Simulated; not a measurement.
The calculation used an electronic-structure code, DFT PBE, scalar-relativistic, plane waves, PAW, and for the lanthanide a 4f-in-core norm-conserving potential. All cells share a 690 eV cutoff and Γ-centred k meshes spaced at most about 0.3 Å⁻¹ (about 0.25 or finer for metals, 2π included). No spin polarisation in the final relaxations.

Temperature and zero-point effects are left out.

Two forms of TbSi2 were relaxed alike.

A.

```
CELL_PARAMETERS angstrom
3.98161 0.00000 0.00000
0.00000 3.98161 0.00000
0.00000 0.00000 7.42982
ATOMIC_POSITIONS crystal
Tb 0.50000 0.00000 0.31763
Tb 0.00000 0.50000 0.68237
Si 0.00000 0.00000 0.00000
Si 0.50000 0.50000 0.00000
Si 0.50000 0.00000 0.71222
Si 0.00000 0.50000 0.28778
```

B.

```
CELL_PARAMETERS angstrom
4.10011 0.00000 0.00000
-2.05006 3.55080 0.00000
0.00000 0.00000 3.97369
ATOMIC_POSITIONS crystal
Tb 0.00000 0.00000 0.00000
Si 0.33333 0.66667 0.50000
Si 0.66667 0.33333 0.50000
```

Task: Which would you expect to be lower, and how large is the difference?

Result: B is lower, by 291 meV/atom. A has the Cu2Sb type, space group P4/nmm (No. 129), 19.6 Å³/atom and no gap on its mesh; B has the AlB2 type, space group P6/mmm (No. 191), 19.3 Å³/atom and no gap. Counting Si atoms around Tb (those within 1.25 times the shortest such distance or 1.15 times the sum of covalent radii), A has Tb 9 and B has Tb 12. B holds Si–Si nets (shortest 2.37 Å); in A the shortest Si–Si distance is 2.82 Å, near bonding range too. Both come from invented guesses. A third cell relaxed alike, in Cmmm, lies 5 meV/atom below the lower of the two. The part of the Crystallography Open Database at hand lists TbSi2 in space group No. 191; sharing a group (P6/mmm) doesn't make a cell the listed structure.

Cells relaxed within their symmetry can be saddle points.

The lanthanide is trivalent by construction, without f bands, f moments or other valences.

Cost: 3 of the runs behind this (PBE cell relaxation; inputs of 3 to 6 atoms) took 59 s to 4.4 min of wall time each, on one thread of Arm Neoverse V2. Launch command: `dft run input.yaml --threads 1 --pin off --max-ram 2560MiB --backend cpu --events-out ev --progress --plain --runs-dir out`. The hosts were shared, and the program was a development build.
